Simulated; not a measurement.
Calculation for CaHg (CsCl type): DFT, PBE, all-electron LAPW, scalar-relativistic.

The cell comes from a relaxation on PAW files under the same functional, begun from a prototype that needn't be the stable phase.

Command: `dft run input.yaml --threads 1 --pin off --max-ram 2048MiB --backend cpu --events-out ev --progress --plain --runs-dir out` It took 24 s on 1 thread of Arm Neoverse V1, on a shared host, peak memory 0.36 GiB.

```yaml
crystal:
  lattice:
    - [3.7998944546, 0.0, 0.0]
    - [0.0, 3.7998944546, 0.0]
    - [0.0, 0.0, 3.7998944546]
  atoms:
    - { symbol: Ca, position: [0.0, 0.0, 0.0] }
    - { symbol: Hg, position: [0.5, 0.5, 0.5] }
kpoints:
  mp_grid: { grid: [10, 10, 10] }
  band_path:
    path:
      - [0.0, 0.0, 0.0]
      - [0.0, 0.5, 0.0]
      - [0.5, 0.5, 0.0]
      - [0.0, 0.0, 0.0]
      - [0.5, 0.5, 0.5]
      - [0.0, 0.5, 0.0]
      - [0.5, 0.5, 0.5]
      - [0.5, 0.5, 0.0]
    npoints: 14
scf:
  occupations: { method: fermi_dirac, width: 0.05 }
hamiltonian:
  xc: pbe
  pseudopotentials: { kind: all_electron, lapw: { basis_error: 0.0005 } }
output:
  forces: true
  stress: true
  eigenvalues: true
  populations: true
  dos: { projected: true, de: 0.2, e_range: [-14, 8] }
```

Output:

```
Ca: projections on atomic orbitals take those of the free atom 1s2 2s2 2p6 3s2 3p6 4s2, of charge +0.00 (hamiltonian.pseudopotentials.projection_atoms)
Hg: projections on atomic orbitals take those of the free atom 1s2 2s2 2p6 3s2 3p6 3d10 4s2 4p6 4d10 4f14 5s2 5p6 5d10 6s2, of charge +0.00 (hamiltonian.pseudopotentials.projection_atoms)
LAPW: plane waves up to 6.636 Å⁻¹, error target 5.0e-4 eV per atom; small_component_spin mean_spin; Ca in spheres of 1.533 Å, 10 of its electrons in bands, Dirac shells []; Hg in spheres of 1.758 Å, 34 of its electrons in bands, Dirac shells [] (how accurate: hamiltonian.pseudopotentials.lapw.basis_error, Limitations)
Engine: dft
Pseudopotentials: kind: all_electron
Pseudopotential: Ca, LAPW, valence charge 10, lapw/all_electron/scalar/gaussian/Ca, Koelling and Harmon's equation, gaussian nucleus
Pseudopotential: Hg, LAPW, valence charge 34, lapw/all_electron/scalar/gaussian/Hg, Koelling and Harmon's equation, gaussian nucleus
Functional definition: PBE
  parameter kappa = 0.804
  parameter beta = 0.06672455060314922
  exchange = pbe_x(kappa = kappa, mu = beta*pi^2/3)
  correlation = pbe_c(beta = beta)
Crystal: 2 atoms, lattice volume = 54.867 Å³
Basis set: ecut = 167.76032578314505 eV, 257 PW (Γ), exchange–correlation at level 2
Bands: 27, of which v1, the nominal top of the filled ones, is band 22 counted from 1 (21 counted from 0)
Symmetry: 48 space group operations
Space group: Pm-3m (ITA 221), of the structure as read, at distance tolerance 3.8e-5 Å
k-points: 56 of 1000
Non-local potential: Ca, projectors of the file, none
Non-local potential: Hg, projectors of the file, none
Initial density: superposition of atomic densities (chi_scale 0.1, normalization cell, long waves kept (reshape's long-wave potential 0.00 eV rms))
Initial wavefunctions: plane waves of lowest kinetic energy (no species holds an atomic orbital)
Functional: x = pbe(κ = 0.804, μ = 0.2195149727645171), c = pbe(β = 0.06672455060314922)
iter 1 solved again at ethr=1.61e-4 eV; its pass at ethr=1.00e-1 eV (dr2=7.08e-2 eV) is discarded
SCF iter   1: F=—  HF=-552345.752214 eV  |F-HF|=—  |Δ(HF+E_count)|=         —  Δρ=9.10e-3  dr2=7.06e-2  ethr=1.61e-4  ⟨swp⟩=2.9  Hψ=9951  notcnv=0
preconditioner: auto → Kerker (q_TF=auto, 2.630 Å⁻¹)  [metal: Δε(μ)=0.031 eV  Ē_g=7.627 eV  σ=0.050 eV  W_gap=0.15  n_scr=18 (ndim 8)  ℏωp=18.8 eV  f_vac=0.000  D(μ)=1.25/eV (n_scr^D=6)]
SCF iter   2: F=—  HF=-552345.500510 eV  |F-HF|=—  |Δ(HF+E_count)|=   2.52e-1  Δρ=3.26e-3  dr2=9.08e-3  ethr=1.60e-4  ⟨swp⟩=3.0  Hψ=5217  notcnv=0
SCF iter   3: F=—  HF=-552345.454207 eV  |F-HF|=—  |Δ(HF+E_count)|=   4.63e-2  Δρ=2.59e-3  dr2=3.71e-3  ethr=2.06e-5  ⟨swp⟩=2.9  Hψ=4712  notcnv=0
SCF iter   4: F=—  HF=-552345.456092 eV  |F-HF|=—  |Δ(HF+E_count)|=         —  Δρ=1.73e-3  dr2=2.17e-3  ethr=8.44e-6  ⟨swp⟩=2.1  Hψ=4616  notcnv=0
the basis was enlarged: its passes take 32.6 KiB over the memory plan, 1 of 1 planned eigensolver slots
SCF iter   5: F=—  HF=-552345.457192 eV  |F-HF|=—  |Δ(HF+E_count)|=   1.10e-3  Δρ=7.34e-4  dr2=5.50e-4  ethr=4.94e-6  ⟨swp⟩=2.3  Hψ=4638  notcnv=0
iter 6 solved again at ethr=4.45e-8 eV; its pass at ethr=1.25e-6 eV (dr2=1.96e-5 eV) is discarded
SCF iter   6: F=—  HF=-552345.457217 eV  |F-HF|=—  |Δ(HF+E_count)|=   2.46e-5  Δρ=1.19e-4  dr2=1.96e-5  ethr=4.45e-8  ⟨swp⟩=2.0  Hψ=7739  notcnv=0
SCF iter   7: F=—  HF=-552345.457201 eV  |F-HF|=—  |Δ(HF+E_count)|=   1.55e-5  Δρ=6.23e-5  dr2=4.68e-6  ethr=4.45e-8  ⟨swp⟩=2.4  Hψ=4633  notcnv=0
SCF iter   8: F=—  HF=-552345.457204 eV  |F-HF|=—  |Δ(HF+E_count)|=   3.25e-6  Δρ=3.76e-5  dr2=2.28e-6  ethr=1.06e-8  ⟨swp⟩=2.0  Hψ=4607  notcnv=0
SCF iter   9: F=—  HF=-552345.457203 eV  |F-HF|=—  |Δ(HF+E_count)|=   1.46e-6  Δρ=1.07e-5  dr2=1.46e-7  ethr=5.19e-9  ⟨swp⟩=2.0  Hψ=4608  notcnv=0
SCF iter  10: F=-552345.457203 eV  HF=-552345.457203 eV  |F-HF|=6.98e-10  |Δ(HF+E_count)|=   1.27e-7  Δρ=2.77e-6  dr2=4.68e-9  ethr=3.32e-10  ⟨swp⟩=2.3  Hψ=4628  notcnv=0
SCF 1 converged in 10 iterations: F = -552345.457203 eV  dr2 = 4.68e-9
NSCF: frozen V_eff on 99 k-points
SCF converged after 10 iterations
Free energy (F): -552345.457203 eV
Harris-Foulkes:  -552345.457203 eV  (|F-HF|=6.98e-10)
Internal energy: -552345.446625 eV  (E = F + TS)
E sigma→0 (E₀):  -552345.451914 eV
Entropy (-TS):   -0.010578 eV (-5.289 meV/atom)
Fermi energy:    12.043863 eV
--- Per-component energies (eV) ---
  E_band       = -1683.643230
  E_kinetic    = 629391.183853
  E_xc         = -11119.802735
  E_electrostatic = -1170616.827743  (all electrons and nuclei)
  E_smearing   = -0.010578  (= −TS)
  E_closure    = 0.000000  (closes the sum)
  E_atoms      = -552342.232998  (free atoms, spherical and without spin; not in F)
  Σ components = -552345.457203   (vs F -552345.457203, Δ=0.00e0)
  Basis errors (estimates in eV, not in F): energy 1.4e-4 per atom: plane waves 1.2e-4 (6.3e-5 summed), levels above the bands 4.3e-41, relativity 6.3e-9, radial functions 1.8e-5, core shells 1.9e-7; eigenvalues (radial functions only) 1.0e-6; not estimated: angular momenta, meshes, grids; target (lapw.basis_error) 5.0e-4; muffin-tin radii Ca 1.533 Å, Hg 1.758 Å
--- Forces (eV/Å), atoms counted from 1 ---
  atom   1  Ca    -0.00000000     0.00000000     0.00000000
  atom   2  Hg    -0.00000000     0.00000000     0.00000000
  max |Σ_I F_I| component: 1.98e-30 eV/Å
--- Stress (GPa, compression-positive) ---
       -0.022433       0.000000       0.000000
        0.000000      -0.022433       0.000000
        0.000000       0.000000      -0.022433
  P = ⅓ Tr σ = -0.0224 GPa (-0.224 kbar)
--- Band table (eV; the first three rows and the last of 56) ---
  k-point 0: bands = ["-103.0967", "-81.1056", "-81.1008", "-81.1008", "-81.1008", "-81.0969", "-81.0969", "-81.0969", "-51.5087", "-51.5087", "-51.5087", "-29.3312", "-10.2952", "-10.2952", "-10.2952", "4.7531", "4.7531", "4.9832", "5.1994", "5.1994", "5.1994", "13.8816", "13.8816", "16.4227", "16.4227", "16.4227", "16.4761"]
  k-point 1: bands = ["-103.0967", "-81.1056", "-81.1008", "-81.1008", "-81.1008", "-81.0969", "-81.0969", "-81.0969", "-51.5089", "-51.5087", "-51.5087", "-29.3305", "-10.3062", "-10.2945", "-10.2945", "4.7608", "4.7854", "5.1041", "5.1873", "5.1873", "5.2026", "13.6531", "13.8781", "15.7440", "15.7440", "15.9874", "16.4110"]
  k-point 2: bands = ["-103.0967", "-81.1056", "-81.1008", "-81.1008", "-81.1008", "-81.0969", "-81.0969", "-81.0969", "-51.5093", "-51.5087", "-51.5087", "-29.3286", "-10.3349", "-10.2925", "-10.2925", "4.7811", "4.8537", "5.1560", "5.1560", "5.2110", "5.4792", "12.7219", "13.8684", "15.1722", "15.1722", "15.7667", "16.3802"]
  k-point 55: bands = ["-103.0967", "-81.1056", "-81.1008", "-81.1008", "-81.1008", "-81.0969", "-81.0969", "-81.0969", "-51.5101", "-51.5101", "-51.5101", "-29.3102", "-10.3795", "-10.3795", "-10.3795", "4.8772", "4.8772", "4.8772", "5.4868", "5.4868", "10.3006", "11.5191", "11.5191", "11.5191", "17.0328", "17.0328", "17.0328"]
--- Löwdin populations: 2 sites ---
  site symbol       q [e]
     0     Ca     19.2030
     1     Hg     79.6867
  spilling = 0.011103 (of n_electrons = 100.000000)
```

populations.tsv:

```
# site	symbol	l	j	q
# orbitals = lowdin
# n_electrons = 100.000000
# spilling = 0.011103
# projection_atom_Ca: 1s2 2s2 2p6 3s2 3p6 4s2
# projection_atom_Hg: 1s2 2s2 2p6 3s2 3p6 3d10 4s2 4p6 4d10 4f14 5s2 5p6 5d10 6s2
0	Ca	0_1S	-	1.999997
0	Ca	0_2S	-	1.999841
0	Ca	0_3S	-	1.995553
0	Ca	0_4S	-	1.209233
0	Ca	1_2P	-	5.999998
0	Ca	1_3P	-	5.998329
1	Hg	0_1S	-	2.000000
1	Hg	0_2S	-	1.999997
1	Hg	0_3S	-	1.999960
1	Hg	0_4S	-	1.999622
1	Hg	0_5S	-	1.995286
1	Hg	0_6S	-	1.729424
1	Hg	1_2P	-	6.000000
1	Hg	1_3P	-	6.000000
1	Hg	1_4P	-	5.999987
1	Hg	1_5P	-	5.998825
1	Hg	2_3D	-	10.000000
1	Hg	2_4D	-	9.999999
1	Hg	2_5D	-	9.963632
1	Hg	3_4F	-	14.000000
```

Next run (cell and atoms relaxed), as changes to the input before:

```diff
   mp_grid: { grid: [10, 10, 10] }
-  band_path:
-    path:
-      - [0.0, 0.0, 0.0]
-      - [0.0, 0.5, 0.0]
-      - [0.5, 0.5, 0.0]
-      - [0.0, 0.0, 0.0]
-      - [0.5, 0.5, 0.5]
-      - [0.0, 0.5, 0.0]
-      - [0.5, 0.5, 0.5]
-      - [0.5, 0.5, 0.0]
-    npoints: 14
 scf:
   eigenvalues: true
-  populations: true
-  dos: { projected: true, de: 0.2, e_range: [-14, 8] }
+relax:
+  f_tol: 0.005
+  max_steps: 12
+  cell: {}
```

Results part of the output:

```
basis re-selected at this cell: Δ(F+E_penalty+E_count) = -1.979e-9 eV, ΔP = -0.000 GPa vs the last step (what re-selecting the basis moved, after the strain that the cell walked since its last selection, with what the two solves' SCF thresholds leave and, on support functions, any second-order correction that the steps lacked; it is no measure of the basis error at this ecutwfc). This SCF's stress stands 2.22e-2 GPa from its target on what of the cell is left free (relax.cell.stress_tol is 5.00e-2 GPa) and its largest allowed force component is 4.11e-31 eV/Å (relax.f_tol is 5.00e-3 eV/Å): within both
SCF converged after 2 iterations
Free energy (F): -552345.457169 eV
Harris-Foulkes:  -552345.457169 eV  (|F-HF|=1.16e-10)
Internal energy: -552345.446591 eV  (E = F + TS)
E sigma→0 (E₀):  -552345.451880 eV
Entropy (-TS):   -0.010578 eV (-5.289 meV/atom)
Fermi energy:    12.043860 eV
--- Per-component energies (eV) ---
  E_band       = -1683.644504
  E_kinetic    = 629391.184013
  E_xc         = -11119.802774
  E_electrostatic = -1170616.827830  (all electrons and nuclei)
  E_smearing   = -0.010578  (= −TS)
  E_closure    = 0.000000  (closes the sum)
  E_atoms      = -552342.232998  (free atoms, spherical and without spin; not in F)
  Σ components = -552345.457169   (vs F -552345.457169, Δ=0.00e0)
  Basis errors (estimates in eV, not in F): energy 1.5e-4 per atom: plane waves 1.3e-4 (7.1e-5 summed), levels above the bands 4.3e-41, relativity 3.5e-9, radial functions 1.7e-5, core shells 4.5e-7; eigenvalues (radial functions only) 4.8e-7; not estimated: angular momenta, meshes, grids; target (lapw.basis_error) 5.0e-4; muffin-tin radii Ca 1.487 Å, Hg 1.705 Å
--- Forces (eV/Å), atoms counted from 1 ---
  atom   1  Ca     0.00000000     0.00000000     0.00000000
  atom   2  Hg    -0.00000000     0.00000000    -0.00000000
  max |Σ_I F_I| component: 8.22e-31 eV/Å
--- Stress (GPa, compression-positive) ---
       -0.022237       0.000000       0.000000
        0.000000      -0.022237       0.000000
        0.000000       0.000000      -0.022237
  P = ⅓ Tr σ = -0.0222 GPa (-0.222 kbar)
--- Band table (eV; the first three rows and the last of 56) ---
  k-point 0: bands = ["-103.0968", "-81.1057", "-81.1008", "-81.1008", "-81.1008", "-81.0970", "-81.0970", "-81.0970", "-51.5088", "-51.5088", "-51.5088", "-29.3311", "-10.2952", "-10.2952", "-10.2952", "4.7530", "4.7530", "4.9832", "5.1994", "5.1994", "5.1994", "13.8817", "13.8817", "16.4228", "16.4228", "16.4228", "16.4760"]
  k-point 1: bands = ["-103.0968", "-81.1057", "-81.1008", "-81.1008", "-81.1008", "-81.0970", "-81.0970", "-81.0970", "-51.5089", "-51.5088", "-51.5088", "-29.3304", "-10.3062", "-10.2944", "-10.2944", "4.7608", "4.7853", "5.1041", "5.1873", "5.1873", "5.2026", "13.6532", "13.8781", "15.7440", "15.7440", "15.9874", "16.4111"]
  k-point 2: bands = ["-103.0968", "-81.1057", "-81.1008", "-81.1008", "-81.1008", "-81.0970", "-81.0970", "-81.0970", "-51.5093", "-51.5087", "-51.5087", "-29.3286", "-10.3348", "-10.2924", "-10.2924", "4.7811", "4.8537", "5.1560", "5.1560", "5.2109", "5.4791", "12.7219", "13.8684", "15.1722", "15.1722", "15.7667", "16.3803"]
  k-point 55: bands = ["-103.0967", "-81.1057", "-81.1008", "-81.1008", "-81.1008", "-81.0970", "-81.0970", "-81.0970", "-51.5101", "-51.5101", "-51.5101", "-29.3102", "-10.3794", "-10.3794", "-10.3794", "4.8772", "4.8772", "4.8772", "5.4868", "5.4868", "10.3006", "11.5191", "11.5191", "11.5191", "17.0328", "17.0328", "17.0328"]
--- Relaxed structure (1 steps of the walk, 1 accepted, 1 SCFs on fresh bases) ---
  F+E_penalty+E_count = -552345.45716899 eV   max|allowed force component| = 4.109e-31 eV/Å   (the final SCF, on the basis selected at the relaxed cell)
  cell:  # Å, volume = 54.8674 Å³
    - [3.7998944546, 0.0, 0.0]
    - [0.0, 3.7998944546, 0.0]
    - [0.0, 0.0, 3.7998944546]
  atoms:
    - { symbol: Ca, position: [0.0, 0.0, 0.0] }
    - { symbol: Hg, position: [0.5, 0.5, 0.5] }
```

Spin–orbit coupling is left out, which matters for the heavy atoms.
